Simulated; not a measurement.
All numbers below come from DFT PBE, scalar-relativistic, plane waves, PAW. All cells share a 420 eV cutoff and Γ-centred k meshes spaced at most about 0.3 Å⁻¹ (about 0.25 or finer for metals, 2π included). No spin polarisation.

All energies are static (0 K, no zero-point motion).

Question: Which of these relaxed structures of NiH3 is the lowest in energy?
1. Space group Pmmn (No. 59), orthorhombic, a = 2.873 Å, b = 4.950 Å, c = 3.256 Å. Ni is surrounded by 8 H at 1.62–1.71 Å; around H on a site of symmetry mm2 lie 2 Ni at 1.62–1.63 Å, 2 H at 1.98 Å and 4 H at 2.11 Å; around H on a site of symmetry m lie 3 Ni at 1.68–1.71 Å, 3 H at 1.72–1.82 Å, 1 H at 1.98 Å and 2 H at 2.11 Å.
2. Space group Cmmm (No. 65), orthorhombic, a = 2.538 Å, b = 4.771 Å, c = 3.718 Å. Around Ni lie 4 H at 1.60 Å and 2 H at 1.86 Å; H on a site of symmetry mm2 has 2 H at 1.54 Å, 2 Ni at 1.60 Å, 1 H at 1.76 Å and 1 H at 1.96 Å; around H on a site of symmetry mmm lie 4 H at 1.54 Å and 2 Ni at 1.86 Å.
3. Space group Pm-3m (No. 221), cubic, a = 2.665 Å. Around Ni lie 12 H at 1.88 Å; H has 4 Ni at 1.88 Å and 8 H at 1.88 Å.

Answer: 1. The next of these, cell 2, lies 119 meV/atom higher. Forms: cell 1 Pmmn; cell 2 Cmmm; cell 3 Cu3Au (L1_2) type, Pm-3m. Counting H atoms around Ni (those within 1.25 times the shortest such distance or 1.15 times the sum of covalent radii; a plus sign parts nearer from farther groups): cell 1 has Ni 8; cell 2 has Ni 4+2; cell 3 has Ni 12. Origin: cell 1, invented, then shaken at random and relaxed again; cell 2 and cell 3, invented. The lowest form computed isn't among them: it has space group P-3m1 (No. 164), 5.4 Å³/atom and lies 18 meV/atom below the best shown. Even the lowest of the cells shown lies +0.19 eV/atom against the elements.

With hydrogen, zero-point motion can shift such differences by 10 meV/atom or more. A magnetic state wasn't ruled out in cells without spin, among them Pmmn, Cmmm, Pm-3m. Cells relaxed within their symmetry can be saddle points. Some types were kept out of the candidates beforehand, so the set may lack a known form.
